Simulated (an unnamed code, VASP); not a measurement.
## One calculation of In2Se, two programs

```
Se In
1.0
     0.00000    3.68054    3.68054
     3.68054    0.00000    3.68054
     3.68054    3.68054    0.00000
Se In
1 2
Cartesian
  0.0000 0.0000 0.0000
  1.8403 1.8403 1.8403
  5.5208 5.5208 5.5208
```

The cell was built by a generator and needn't be a form met in nature.

Alike in both runs: functional PBE; k mesh 5 × 5 × 5; occupations gaussian, width 0.0242 eV; no spin polarisation.

The unnamed code relaxed the structure, and its values are those at the end. VASP's run is a single point on that final structure, the one shown.

|  | VASP | unnamed code |
| --- | --- | --- |
| version | VASP 6.6.1 | unnamed code |
| potentials or method | VASP PAW PBE potentials, release 64 (Se, In_d) | PAW plane waves |
| plane-wave cutoff (eV) | 520 | 420 |
| valence electrons in the cell | 32 | 42 |

```tsv
	VASP	unnamed code	unnamed code less VASP
gap on the k mesh at the Fermi level (eV)	0.28	0.28	0.000
pressure (GPa)	0.0	0.0	+0.01
```

The two sets of potentials don't hold the same shells in valence.

Caveats: spin-orbit coupling is left out, which moves the levels of the heavy elements; an odd mesh through Γ misses points on the zone boundary, where band edges often lie. Expect the measured gap to be larger: semilocal functionals such as PBE lack the derivative discontinuity.
